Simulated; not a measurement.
# Ti8O16 slab, Ti8CO17 slab: relaxing the atoms and phonons

The task, for Ti8O16 slab, Ti8CO17 slab: 3 runs in a chain (relaxing the atoms and phonons).

Program: an electronic-structure code. Level of theory: DFT r2SCAN, scalar-relativistic, plane waves, PAW. These are calculated values, not measurements.

### Step 1. The structure to begin with

It takes space group Pmma (No. 51, orthorhombic). The conventional cell has a = 6.497 Å, b = 2.959 Å, c = 28.279 Å, α = 90.00°, β = 90.00°, γ = 90.00°. O (site symmetry mm2) is surrounded by 2 Ti at 1.95 Å. Ti (site symmetry mm2) is surrounded by 5 O at 1.95 to 1.98 Å. Ti (site symmetry mm2) has 6 O at 1.95 to 1.98 Å as nearest neighbours. O (site symmetry m) has 3 Ti at 1.95 to 1.98 Å as nearest neighbours. Around O (site symmetry mm2) lie 3 Ti at 1.95 to 1.98 Å. Only part of the 10 independent sites is listed.

Structure file:

```xyz
24
Lattice="2.9590 0.0000 0.0000 0.0000 6.4969 0.0000 0.0000 0.0000 28.2791" Properties=species:S:1:pos:R:3 pbc="T T T"
O     0.0000    3.2484    8.0000
Ti    0.0000    0.0000    9.2669
Ti    1.4795    3.2484    9.2669
O     1.4795    1.2669    9.2669
O     1.4795    5.2300    9.2669
O     0.0000    3.2484   10.5338
O     0.0000    6.4969   11.2484
Ti    1.4795    6.4969   12.5153
O     1.4795    4.5153   12.5153
O     1.4795    1.9816   12.5153
Ti    0.0000    3.2484   12.5153
O     0.0000    6.4969   13.7822
O     0.0000    3.2484   14.4969
Ti    0.0000    0.0000   15.7638
Ti    1.4795    3.2484   15.7638
O     1.4795    1.2669   15.7638
O     1.4795    5.2300   15.7638
O     0.0000    3.2484   17.0307
O     0.0000    6.4969   17.7453
Ti    1.4795    6.4969   19.0122
O     1.4795    4.5153   19.0122
O     1.4795    1.9816   19.0122
Ti    0.0000    3.2484   19.0122
O     0.0000    6.4969   20.2791
```

### Step 2. Relaxing the atoms: Ti8O16 slab, no spin

File input.yaml:

```yaml
crystal:
  lattice:
    - [2.959, 0.0, 0.0]
    - [0.0, 6.4968971055, 0.0]
    - [0.0, 0.0, 28.2791355295]
  atoms:
    - { symbol: O, position: [0.0, 0.5, 0.282894079] }
    - { symbol: Ti, position: [0.0, 0.0, 0.3276937135] }
    - { symbol: Ti, position: [0.5, 0.5, 0.3276937135] }
    - { symbol: O, position: [0.5, 0.195, 0.3276937135] }
    - { symbol: O, position: [0.5, 0.805, 0.3276937135] }
    - { symbol: O, position: [0.0, 0.5, 0.372493348] }
    - { symbol: O, position: [0.0, 1.0, 0.3977649367] }
    - { symbol: Ti, position: [0.5, 1.0, 0.4425645712] }
    - { symbol: O, position: [0.5, 0.695, 0.4425645712] }
    - { symbol: O, position: [0.5, 0.305, 0.4425645712] }
    - { symbol: Ti, position: [0.0, 0.5, 0.4425645712] }
    - { symbol: O, position: [0.0, 1.0, 0.4873642057] }
    - { symbol: O, position: [0.0, 0.5, 0.5126357943] }
    - { symbol: Ti, position: [0.0, 0.0, 0.5574354288] }
    - { symbol: Ti, position: [0.5, 0.5, 0.5574354288] }
    - { symbol: O, position: [0.5, 0.195, 0.5574354288] }
    - { symbol: O, position: [0.5, 0.805, 0.5574354288] }
    - { symbol: O, position: [0.0, 0.5, 0.6022350633] }
    - { symbol: O, position: [0.0, 1.0, 0.627506652] }
    - { symbol: Ti, position: [0.5, 1.0, 0.6723062865] }
    - { symbol: O, position: [0.5, 0.695, 0.6723062865] }
    - { symbol: O, position: [0.5, 0.305, 0.6723062865] }
    - { symbol: Ti, position: [0.0, 0.5, 0.6723062865] }
    - { symbol: O, position: [0.0, 1.0, 0.717105921] }
scf:
  occupations: { method: gaussian, width: 0.02 }
output:
  forces: true
  write_density: true
  write_potential: true
  elf: true
  volumetric_format: npy
hamiltonian:
  xc: r2scan
kpoints:
  mp_grid: { grid: [6, 3, 1] }
efield:
  axis: 3
  dipole_correction: true
relax:
  f_tol: 0.01
  max_steps: 80
  constraints: [{ sites: [0, 1, 2, 3, 4, 5, 6, 7, 8, 9, 10] }]
```

On the command line:

```bash
> dft run input.yaml --threads 8 --pin off --max-ram 15360MiB --backend cpu --events-out ev --progress --plain --runs-dir out
```

Standard output, cut to the lines that bear on the results:

```text
Warning: RAYON_NUM_THREADS=8 ignored (pool sized by the plan → 8); use --threads N
[...]
Pseudopotentials: kind: paw
Pseudopotential: O, paw, valence charge 6, recommended cutoff 500 eV (meta_gga), O.paw
Pseudopotential: Ti, paw, valence charge 12, recommended cutoff 500 eV (meta_gga), Ti.paw
Functional definition: r2SCAN
[...]
Crystal: 24 atoms, lattice volume = 543.647 Å³
Basis set: ecut = 500 eV, 13751 PW (Γ), exchange–correlation on 96×192×864 points (64 copies of the dense FFT grid, shifted against one another)
Bands: 120, of which v1, the nominal top of the filled ones, is band 96 counted from 1 (95 counted from 0)
Symmetry: 4 space group operations
k-points: 8 of 18
[...]
SCF iter   1: F=—  HF=-29166.385008 eV  |F-HF|=—  |Δ(HF+E_count)|=         —  Δρ=2.09e-2  dr2=3.26e0  dr2_τ=1.54e0  ethr=1.77e-3  p=0.000 e·Å  D=1.43e-13 V/Å  ΔV_dip=-0.00 eV  dr2_dipole=1.90e-8  V_vac-E_F(+/−)=6.30/6.30 eV  ⟨swp⟩=6.8  Hψ=3924  notcnv=0  defer=36
[...]
relax step   1: F+E_penalty+E_count = -29166.31243708 eV  Δ(F+E_penalty+E_count) = +0.000e0 eV  max|allowed force component| = 3.805e0 eV/Å  Δτ_max = 0.0000 Å  (10 SCF iters, dr2 threshold 2.50e-6 eV, accepted)
[...]
relax step   7: F+E_penalty+E_count = -29167.42400280 eV  Δ(F+E_penalty+E_count) = -2.271e-4 eV  max|allowed force component| = 1.228e-2 eV/Å  Δτ_max = 0.0077 Å  (7 SCF iters, dr2 threshold 1.33e-7 eV, accepted)
[...]
relax step   8: F+E_penalty+E_count = -29167.42402101 eV  Δ(F+E_penalty+E_count) = -1.822e-5 eV  max|allowed force component| = 2.458e-3 eV/Å  Δτ_max = 0.0018 Å  (5 SCF iters, accepted)
[...]
WARN: The output density's exchange-correlation potential varies sharply where the density is thin. Do not read a vacuum level from v_tot or v_xc, or from such a field of the output density. On a cell that repeats whose density bears no net charge and no dipole along the vacuum's axis use [...]
  atom   7  O      0.00000000     0.00000000    -2.04076789
  atom   8  Ti     0.00000000     0.00000000     1.38734116
[...]
--- Band table (eV; the first three rows and the last of 8) ---
[...]
--- Relaxed structure (8 steps of the walk, 8 accepted, 0 SCFs on fresh bases) ---
  F+E_penalty+E_count = -29167.42402101 eV   max|allowed force component| = 2.458e-3 eV/Å
  atoms:
    - { symbol: O, position: [0.0, 0.5, 0.28289407899999996] }
    - { symbol: Ti, position: [0.0, 0.0, 0.3276937135] }
    - { symbol: Ti, position: [0.5, 0.5, 0.3276937135] }
    - { symbol: O, position: [0.5, 0.195, 0.3276937135] }
    - { symbol: O, position: [0.5, 0.8049999999999999, 0.3276937135] }
    - { symbol: O, position: [0.0, 0.5, 0.372493348] }
    - { symbol: O, position: [0.0, 1.0, 0.39776493669999996] }
    - { symbol: Ti, position: [0.5, 1.0, 0.4425645711999999] }
    - { symbol: O, position: [0.5, 0.695, 0.4425645711999999] }
    - { symbol: O, position: [0.5, 0.305, 0.4425645711999999] }
    - { symbol: Ti, position: [0.0, 0.5, 0.4425645711999999] }
    - { symbol: O, position: [0.0, 1.0, 0.4864987391566291] }
    - { symbol: O, position: [0.0, 0.5, 0.5141629843561808] }
    - { symbol: Ti, position: [0.0, 0.0, 0.5627464525724994] }
    - { symbol: Ti, position: [0.5, 0.5, 0.5552846877969518] }
    - { symbol: O, position: [0.5, 0.19906540627141736, 0.5583505078614132] }
    - { symbol: O, position: [0.5, 0.8009345937285827, 0.5583505078614132] }
    - { symbol: O, position: [0.0, 0.5, 0.6040110906040829] }
    - { symbol: O, position: [0.0, 1.0, 0.6279874516619114] }
    - { symbol: Ti, position: [0.5, 1.0, 0.6806919357766987] }
    - { symbol: O, position: [0.5, 0.6876640484968751, 0.6789759488605159] }
    - { symbol: O, position: [0.5, 0.31233595150312465, 0.6789759488605159] }
    - { symbol: Ti, position: [0.0, 0.5, 0.6676012144774949] }
    - { symbol: O, position: [0.0, 1.0, 0.7181137440114218] }
```

It took 2.5 min on 8 threads of Arm Neoverse V1, shared host; peak memory 4.1 GiB.

The steps of the relaxation:

```csv
step,energy from step 1 (eV/cell),largest force component (eV/Å)
1,0.0000,3.8054
2,-0.6770,2.5917
3,-1.0583,1.0277
4,-1.0993,0.3867
5,-1.1058,0.2469
6,-1.1113,0.0461
7,-1.1116,0.0123
8,-1.1116,0.0025
```

Step 1 is the start.

A dipole layer in the vacuum cancels the field that periodic copies would set up if the slab's two faces differ.

Atoms 1, 2, 3, 4, 5, 6, 7, 8, 9, 10, 11, counted from 1, stay fixed.

Density in a lattice plane of the grid's cell (edges 6.50 and 28.28 Å, at 0.000 of the third edge), which holds O and Ti.

Ten even steps from ' ' (0.00 e/Å³) to '@' (9.23 e/Å³):
```
            
            
            
            
            
--          
::    ++    
..    ##    
%%          
++    ==    
      @@    
%%    ..    
--    ..    
..    --    
            
            
            
            
            
            
```
Columns run along the first of these edges and rows up along the second, over one cell in 6 and 20 even steps from the bottom left corner. Atoms in the plane (fractional): O at (0.50, 0.28), Ti at (0.00, 0.33), O at (0.50, 0.37), O at (0.00, 0.40), Ti at (0.50, 0.44), O at (0.00, 0.49), O at (0.50, 0.51), Ti at (0.00, 0.56), O at (0.50, 0.60), O at (0.00, 0.63), Ti at (0.50, 0.67), O at (0.00, 0.72).

ELF in the same plane.

Ten even steps from '0' (0.00) to '9' (0.80):
```
000000
000000
000000
000000
930003
930503
920602
615451
500400
954945
400200
351815
702920
803930
004940
000000
000000
000000
000000
000000
```
Columns run along the first of these edges and rows up along the second, over one cell in 6 and 20 even steps from the bottom left corner. Atoms in the plane (fractional): O at (0.50, 0.28), Ti at (0.00, 0.33), O at (0.50, 0.37), O at (0.00, 0.40), Ti at (0.50, 0.44), O at (0.00, 0.49), O at (0.50, 0.51), Ti at (0.00, 0.56), O at (0.50, 0.60), O at (0.00, 0.63), Ti at (0.50, 0.67), O at (0.00, 0.72).

Both are smooth fields of the valence electrons: close to the nuclei they are not physical.

The highest ELF values outside the cores: 0.85 beside O, off the lines to its neighbours, 0.6 Å from O; 0.84 in the shell around O, 0.7 Å from O.

### Step 3. Relaxing the atoms: Ti8CO17 slab

It takes the final geometry of step 2: C, O added.

File input.yaml:

```yaml
crystal:
  lattice:
    - [2.959, 0.0, 0.0]
    - [0.0, 6.4968971055, 0.0]
    - [0.0, 0.0, 28.2791355295]
  atoms:
    - { symbol: O, position: [0.0, 0.5, 0.282894079] }
    - { symbol: Ti, position: [0.0, 0.0, 0.3276937135] }
    - { symbol: Ti, position: [0.5, 0.5, 0.3276937135] }
    - { symbol: O, position: [0.5, 0.195, 0.3276937135] }
    - { symbol: O, position: [0.5, 0.805, 0.3276937135] }
    - { symbol: O, position: [0.0, 0.5, 0.372493348] }
    - { symbol: O, position: [0.0, 1.0, 0.3977649367] }
    - { symbol: Ti, position: [0.5, 1.0, 0.4425645712] }
    - { symbol: O, position: [0.5, 0.695, 0.4425645712] }
    - { symbol: O, position: [0.5, 0.305, 0.4425645712] }
    - { symbol: Ti, position: [0.0, 0.5, 0.4425645712] }
    - { symbol: O, position: [0.0, 1.0, 0.4864987392] }
    - { symbol: O, position: [0.0, 0.5, 0.5141629844] }
    - { symbol: Ti, position: [0.0, 0.0, 0.5627464526] }
    - { symbol: Ti, position: [0.5, 0.5, 0.5552846878] }
    - { symbol: O, position: [0.5, 0.1990654063, 0.5583505079] }
    - { symbol: O, position: [0.5, 0.8009345937, 0.5583505079] }
    - { symbol: O, position: [0.0, 0.5, 0.6040110906] }
    - { symbol: O, position: [0.0, 1.0, 0.6279874517] }
    - { symbol: Ti, position: [0.5, 1.0, 0.6806919358] }
    - { symbol: O, position: [0.5, 0.6876640485, 0.6789759489] }
    - { symbol: O, position: [0.5, 0.3123359515, 0.6789759489] }
    - { symbol: Ti, position: [0.0, 0.5, 0.6676012145] }
    - { symbol: O, position: [0.0, 1.0, 0.718113744] }
    - { symbol: C, position: [0.0067590402, 0.5046175889, 0.7501021582] }
    - { symbol: O, position: [0.0067590402, 0.5076959815, 0.7904145645] }
scf:
  occupations: { method: gaussian, width: 0.02 }
output:
  forces: true
hamiltonian:
  xc: r2scan
kpoints:
  mp_grid: { grid: [6, 3, 1] }
efield:
  axis: 3
  dipole_correction: true
relax:
  f_tol: 0.008
  max_steps: 80
  constraints: [{ sites: [0, 1, 2, 3, 4, 5, 6, 7, 8, 9, 10] }]
```

On the command line:

```bash
> dft run input.yaml --threads 8 --pin off --max-ram 15360MiB --backend cpu --events-out ev --progress --plain --runs-dir out
```

Standard output, cut to the lines that bear on the results:

```text
Warning: RAYON_NUM_THREADS=8 ignored (pool sized by the plan → 8); use --threads N
[...]
[... 3 set-up lines as earlier in the session ...]
Pseudopotential: C, paw, valence charge 4, recommended cutoff 500 eV (meta_gga), C.paw
[... 1 set-up line as earlier in the session ...]
[...]
Crystal: 26 atoms, lattice volume = 543.647 Å³
Basis set: ecut = 500 eV, 13751 PW (Γ), exchange–correlation on 96×192×864 points (64 copies of the dense FFT grid, shifted against one another)
Bands: 127, of which v1, the nominal top of the filled ones, is band 101 counted from 1 (100 counted from 0)
Symmetry: 1 space group operations
Space group: P1 (ITA 1), of the structure as read, at distance tolerance 8.2e-5 Å
k-points: 10 of 18 (time reversal used)
[...]
    - { symbol: Ti, position: [0.4999972805726271, 0.5000600483635937, 0.5555501198363917] }
    - { symbol: O, position: [0.4999958796768919, 0.19846226410917675, 0.5580830771035818] }
    - { symbol: O, position: [0.4999959013576258, 0.8016365610054477, 0.5581223688437603] }
    - { symbol: O, position: [-1.182460689233394e-5, 0.4999679381862803, 0.6038315849416932] }
    - { symbol: O, position: [-4.630700422501749e-6, 1.0002864604261161, 0.6277352997352923] }
    - { symbol: Ti, position: [0.49999617055645207, 1.000195831550318, 0.6793597908394021] }
    - { symbol: O, position: [0.49998704578309644, 0.6900781974989688, 0.6772521986295987] }
    - { symbol: O, position: [0.4999872069849308, 0.31033275904403235, 0.6773615199456416] }
    - { symbol: Ti, position: [-2.9406781819983437e-5, 0.5001514308163207, 0.6682367493598843] }
    - { symbol: O, position: [-7.341233601173865e-6, 0.9999834030287014, 0.717797170105607] }
    - { symbol: C, position: [8.788059212249331e-5, 0.5018599391921477, 0.7553561115397555] }
    - { symbol: O, position: [0.00022974451177148244, 0.503347442462021, 0.7950532930521708] }
```

Wall time 2.5 min (8 threads of Arm Neoverse V1, shared host); peak memory 4.1 GiB.

Relaxation path:

```csv
step,energy from step 1 (eV/cell),largest force component (eV/Å)
1,0.0000,2.4606
2,-0.0802,0.3687
3,-0.0885,0.1162
4,-0.0897,0.0560
5,-0.0902,0.0260
6,-0.0903,0.0098
7,-0.0903,0.0068
```

Step 1 is the start.

### Step 4. Phonons

It takes the final geometry of step 3.

File input.yaml:

```yaml
crystal:
  lattice:
    - [2.959, 0.0, 0.0]
    - [0.0, 6.4968971055, 0.0]
    - [0.0, 0.0, 28.2791355295]
  atoms:
    - { symbol: O, position: [0.0, 0.5, 0.282894079] }
    - { symbol: Ti, position: [0.0, 0.0, 0.3276937135] }
    - { symbol: Ti, position: [0.5, 0.5, 0.3276937135] }
    - { symbol: O, position: [0.5, 0.195, 0.3276937135] }
    - { symbol: O, position: [0.5, 0.805, 0.3276937135] }
    - { symbol: O, position: [0.0, 0.5, 0.372493348] }
    - { symbol: O, position: [0.0, 1.0, 0.3977649367] }
    - { symbol: Ti, position: [0.5, 1.0, 0.4425645712] }
    - { symbol: O, position: [0.5, 0.695, 0.4425645712] }
    - { symbol: O, position: [0.5, 0.305, 0.4425645712] }
    - { symbol: Ti, position: [0.0, 0.5, 0.4425645712] }
    - { symbol: O, position: [1.8012e-06, 0.9999965585, 0.4865580608] }
    - { symbol: O, position: [-4.4341e-06, 0.5000824315, 0.5140354298] }
    - { symbol: Ti, position: [-1.2349e-06, 7.72132e-05, 0.5619349772] }
    - { symbol: Ti, position: [0.4999972806, 0.5000600484, 0.5555501198] }
    - { symbol: O, position: [0.4999958797, 0.1984622641, 0.5580830771] }
    - { symbol: O, position: [0.4999959014, 0.801636561, 0.5581223688] }
    - { symbol: O, position: [-1.18246e-05, 0.4999679382, 0.6038315849] }
    - { symbol: O, position: [-4.6307e-06, 1.0002864604, 0.6277352997] }
    - { symbol: Ti, position: [0.4999961706, 1.0001958316, 0.6793597908] }
    - { symbol: O, position: [0.4999870458, 0.6900781975, 0.6772521986] }
    - { symbol: O, position: [0.499987207, 0.310332759, 0.6773615199] }
    - { symbol: Ti, position: [-2.94068e-05, 0.5001514308, 0.6682367494] }
    - { symbol: O, position: [-7.3412e-06, 0.999983403, 0.7177971701] }
    - { symbol: C, position: [8.78806e-05, 0.5018599392, 0.7553561115] }
    - { symbol: O, position: [0.0002297445, 0.5033474425, 0.7950532931] }
scf:
  occupations: { method: gaussian, width: 0.02 }
output: {}
hamiltonian:
  xc: r2scan
kpoints:
  mp_grid: { grid: [6, 3, 1] }
efield:
  axis: 3
  dipole_correction: true
phonons:
  method: fd
  supercell: [1, 1, 1]
  amplitude: 0.015
  rigid_motions: translations
  displaced_sites: [24, 25]
```

On the command line:

```bash
> dft run input.yaml --threads 8 --pin off --max-ram 15360MiB --backend cpu --events-out ev --progress --plain --runs-dir out
```

Standard output, cut to the lines that bear on the results:

```text
Warning: RAYON_NUM_THREADS=8 ignored (pool sized by the plan → 8); use --threads N
[...]
[... 5 set-up lines as earlier in the session ...]
[...]
Crystal: 26 atoms, lattice volume = 543.647 Å³
Basis set: ecut = 500 eV, 13751 PW (Γ), exchange–correlation on 144×288×1296 points (216 copies of the dense FFT grid, shifted against one another)
Bands: 127, of which v1, the nominal top of the filled ones, is band 101 counted from 1 (100 counted from 0)
[... 1 set-up line as earlier in the session ...]
k-points: 10 of 18 (time reversal used)
[...]
  symmetry images taken by strict's conditions (phonons.symmetry_images: auto; settled by no image being taken that strict refuses)
  force constants formed among 2 of 26 sites (C 24, O 25); the other 24 at rest. The modes move the named sites alone.
  the frequencies, the zero-point energy and the sums are of the block with the acoustic sum rule laid on its rows. Row sums over every site: 2.5e-4 eV/Å² at the most
  transpose residual: 2.0e-3 eV/Å²
  largest component of a force at the reference: 4.0e-4 eV/Å on a named site, 3.9e0 eV/Å on a site at rest
  frequencies among the named sites at Γ of the cell (cm⁻¹): 27.05 36.30 145.63 270.25 303.18 2234.01
  unstable modes among the named sites: 0
  frequencies as built, with no sum rule (cm⁻¹): 27.08 36.29 145.64 270.24 303.18 2234.01
  zero-point energy: 0.186994 eV/cell   skipped modes (ω ≤ 0): 0
  not written: the harmonic force-constant file, the file of eigenvectors (these modes' are written with the force constants), the density of states and the dispersion, which are of every site
```

It took 7.2 min on 8 threads of Arm Neoverse V1, shared host; peak memory 5.7 GiB.

### Step 5. Summary of results

```
step        system  energy (eV)  gap on the mesh (eV)     time
   2   Ti8O16 slab   -29167.424                  1.67  2.5 min
   3  Ti8CO17 slab   -29986.085                  1.65  2.5 min
```

Totals of different systems or levels have different zeros; only balanced differences at one level mean anything.

| quantity | value |
| --- | --- |
| local modes (step 4) | 27, 36, 146, 270, 303, 2234 cm⁻¹ |

The modes of step 4 move 2 of the 26 atoms alone, the rest held, so they are local, harmonic estimates and the soft ones are least sound.

The gaps are Kohn-Sham values of a semilocal functional, not quasiparticle or optical gaps. Such gaps usually fall short of the measured ones.
